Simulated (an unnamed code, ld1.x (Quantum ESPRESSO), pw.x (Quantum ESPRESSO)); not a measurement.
## Ir: does the TM potential hold in the solid?

- Element: Ir (Z = 77)
- Generator: ld1.x (Quantum ESPRESSO) 7.5
- Type: norm-conserving Troullier–Martins (Kleinman–Bylander form)
- Functional: PBEsol
- Relativity: scalar-relativistic
- Frozen core: [Xe] 4f14
- Valence charge: 9
- Reference configuration: 5d7 6s2 6p0
- Partial waves: 6s (bound): rc 2.15 bohr; 5d (bound): rc 1.75 bohr; 6p (bound, empty): rc 2.60 bohr
- Local potential: the p channel
- Core correction: a·sin(br)/r model core inside 1.40 bohr

Atomic tests: cutoffs needed: 40 Ry and 50 Ry (the cutoffs (Ry, on a coarse ladder) from which the occupation-weighted sum of valence levels, in a spherical-Bessel basis at the reference potential, stays within 10 and 1 mRy of its value at 400 Ry); ghost test: no extra level below or beside the all-electron valence levels (s, d, p, f tested) (spherical-Bessel basis up to 400 Ry, 20 bohr box); largest excitation error: -292 meV (all-electron minus pseudo) for 5d6 6s0 6p0, out of 7 test configurations.

Crystal test: sc Ir in pw.x 7.5, no spin, 13³ k-points, Fermi–Dirac smearing 0.01 Ry, cutoffs 60/240 Ry. The reference is all-electron LAPW (unnamed code) with the same functional, mesh and smearing; V0 and B0 come from Birch–Murnaghan fits to the pressures at five volumes. Errors are pseudo minus all-electron; Δ is the rms difference of the E(V) curves that follow from these fits, minima aligned, over ±6 % about the mean V0. Mesh and smearing are coarse, so the numbers serve the comparison and aren't converged zero-temperature values; the lattice is a test structure that the element need not adopt.

```json
{"V (Å³/atom)": "15.474", "P all-electron (GPa)": "19.42", "P pseudo (GPa)": "65.17"}
{"V (Å³/atom)": "15.881", "P all-electron (GPa)": "10.47", "P pseudo (GPa)": "51.43"}
{"V (Å³/atom)": "16.288", "P all-electron (GPa)": "2.75", "P pseudo (GPa)": "39.48"}
{"V (Å³/atom)": "16.695", "P all-electron (GPa)": "-3.91", "P pseudo (GPa)": "29.11"}
{"V (Å³/atom)": "17.102", "P all-electron (GPa)": "-9.65", "P pseudo (GPa)": "20.07"}
```

All-electron: a0 = 2.543 Å (V0 = 16.45 Å³/atom), B0 = 272.9 GPa.

Pseudopotential: mean pressure error (GPa): +37.24. The pressure does not cross zero within the volumes sampled, so no fit is given. The largest radius (2.60 bohr) exceeds half the bond length (2.40 bohr), so the spheres overlap, which is one possible source of error among others. This is a poor potential for the solid.

Problem. At the middle volume, how do free energy and pressure move when the wave cutoff is lowered (ecutrho kept at four times it)?

Solution.

```tsv
cutoff (Ry)	shift of F (meV/atom)	shift of P (GPa)
27	+2435.0	-108.36
36	+176.1	-13.24
48	+3.6	+0.21
```

The run at the middle volume (84 k-points, 6 iterations) took about 4.8 s on one core of a shared host (Neoverse-V2, 32 threads, 247 GiB, load 10).
